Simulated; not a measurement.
VGaNiOs, a cell with a point defect

```
Os Ni V Ga
1.0
    -0.07535    2.92149    2.93314
     2.94310   -0.07650    2.93429
     2.92778    2.90733   -0.06119
Os Ni V Ga
1 1 1 1
Direct
  0.22064 0.27419 0.27147
  0.80545 0.76065 0.70915
  0.50185 0.46668 0.51681
  0.03498 0.98433 0.99075
```

Method: RPBE, no spin polarisation; PAW, plane waves to 420 eV, 5×5×5 (shifted by 0.5, 0, 0 steps) mesh, fermi-dirac occupations (width 0.0319 eV), atoms fixed.

(1) What does the stress say?

(2) Is there a gap?

(3) What is the formation energy?

(4) Which atom feels the largest force, and which way?

(5) What do density and ELF say about some of the short contacts?

(6) Which element gives electrons and which takes them?

Origin: a cell with a point defect, so it need not be a known compound. Caveats: no spin polarisation, so a magnetic state may lie lower; the k mesh is coarse if the cell is a metal; atoms or cell far from equilibrium; forces of this functional can be a tenth off on these datasets.

Results:

(1) The pressure is 14.5 GPa (compression positive), so with the atoms held at these fractions the cell would first expand; the forces are large, so a full relaxation may end otherwise. The principal stresses 11.0, 13.7, 18.7 GPa differ, so its shape would change too.

(2) It is a metal, with about 4 states/eV a cell as the mean within 0.25 eV of the Fermi level, mostly V d (43 %), Ni d (31 %) and Os d (14 %).

(3) -0.07 eV an atom against the elements' usual phases (free molecules for gases, crystals otherwise, with no correction for O₂ or N₂), so it is bound against them; other compounds may still compete. Relaxing would lower it.

(4) The largest is on Os1: 1.83 eV/Å, components (-1.79, 0.30, 0.23). It makes 110° with the line to a nearest neighbour, V3 at 2.41 Å.

(5) Os–V at 2.41 Å: least valence density 0.62 e/Å³ and ELF 0.36 there. Ni–V at 2.42 Å: least valence density 0.37 e/Å³ and ELF 0.24 there. Ni–Ga at 2.46 Å: least valence density 0.34 e/Å³ and ELF 0.28 there. Both are smooth PAW fields, read partly inside the augmentation spheres.

(6) Bader charges in e: V +1.10, Ga +0.40, Ni -0.25, Os -1.25. In the mean V gives up most and Os takes most.

The run behind this (4 atoms in its input) took 58 s of wall time on 2 threads (processor not recorded). The program was a development build.
